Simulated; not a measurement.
## Run, HCl

Input file of the program:

```yaml
crystal:
  lattice:
    - [-2.634166, 2.674473, 0.0]
    - [2.634166, 0.0, 2.875059]
    - [2.634166, 2.674473, 0.0]
  atoms:
    - { symbol: H, position: [0.0, 0.0, 0.0] }
    - { symbol: Cl, position: [0.5, 0.0, 0.5] }
  symmetry: { tolerance: 0.0003 }
kpoints:
  mp_grid: { grid: [11, 11, 11], shift: [0, 0, 0] }
  band_path:
    path:
      - [0.0, 0.0, 0.0]
      - [0.5, 0.0, 0.5]
      - [0.28265978, 0.21734022, 0.71734022]
      - [-0.28265978, 0.78265978, 0.28265978]
      - [0.0, 0.5, 0.0]
      - [0.29137627, 0.5, 0.29137627]
      - [-0.29137627, 0.5, 0.70862373]
      - [-0.5, 0.5, 0.5]
      - [-0.5, 0.74109089, 0.5]
      - [0.5, 0.25890911, 0.5]
      - [0.5, 0.0, 0.5]
    npoints: 6
magnetization:
  spin_polarized: false
scf:
  occupations: { method: fermi_dirac }
  lower_state_search: "off"
  max_iter: 200
hamiltonian:
  pseudopotentials: { kind: paw }
  xc: pbe
basis:
  ecutwfc: 420
  fft_grid_basis: typed
output:
  forces: true
  stress: true
  eigenvalues: true
  bader: true
  populations: true
  elf: true
  write_potential: true
  volumetric_format: npy
  dos:
    e_range: [-12, 8]
    de: 0.05
    projected: { site_lists: { Cl: [Cl], H: [H] } }
checkpoint:
  read: saved_state
```

The run starts from an earlier solution of this cell. 

Parts of the output:

```
Pseudopotentials: kind: paw
Pseudopotential: H, paw, valence charge 1, recommended cutoff 420 eV (normal), H.paw
Pseudopotential: Cl, paw, valence charge 7, recommended cutoff 420 eV (normal), Cl.paw
Functional definition: PBE
  exchange = pbe_x(kappa = kappa, mu = beta*pi^2/3)
  correlation = pbe_c(beta = beta)
Crystal: 2 atoms, lattice volume = 40.510 Å³
Basis set: ecut = 420 eV, 781 PW (Γ), exchange–correlation on 54×54×54 points (8 copies of the dense FFT grid, shifted against one another)
Bands: 8, of which v1, the nominal top of the filled ones, is band 4 counted from 1 (3 counted from 0)
Symmetry: 8 space group operations
Space group: Fmmm (ITA 69), of the structure as read, at distance tolerance 1.0e-3 Å
k-points: 216 of 1331
Initial density: read from a saved state, or passed on in memory by an earlier SCF of this step, an earlier step, the calling program or the single point that the run made first
Functional: x = pbe(κ = 0.804, μ = 0.2195), c = pbe(β = 0.0667)
Free energy (F): -1093.1029 eV
Harris-Foulkes:  -1093.1029 eV  (|F-HF|=0.00e0)
Internal energy: -1093.0878 eV  (E = F + TS)
E sigma→0 (E₀):  -1093.0954 eV
Entropy (-TS):   -0.0151 eV (-7.566 meV/atom)
Fermi energy:    -1.1790 eV
--- Forces (eV/Å), atoms counted from 1 ---
  atom   1  H      0.0000     0.0000     0.0000
  atom   2  Cl     0.0000     0.0000     0.0000
--- Stress (GPa, compression-positive) ---
      -11.4593       0.0000       0.0000
        0.0000     -10.0850       0.0000
        0.0000       0.0000      -5.2820
  P = ⅓ Tr σ = -8.9421 GPa (-89.421 kbar)
--- Löwdin populations: 2 sites ---
  site symbol       q [e]
     0      H      0.7656
     1     Cl      7.2202
  spilling = 0.0018 (of n_electrons = 8.0000)
```

Origin: a known structure type with other elements, at an estimated volume, so it need not be a known compound.

The run behind this (2 atoms in its input) needed 12 s of wall time on one thread (processor not recorded). The program was a development build.
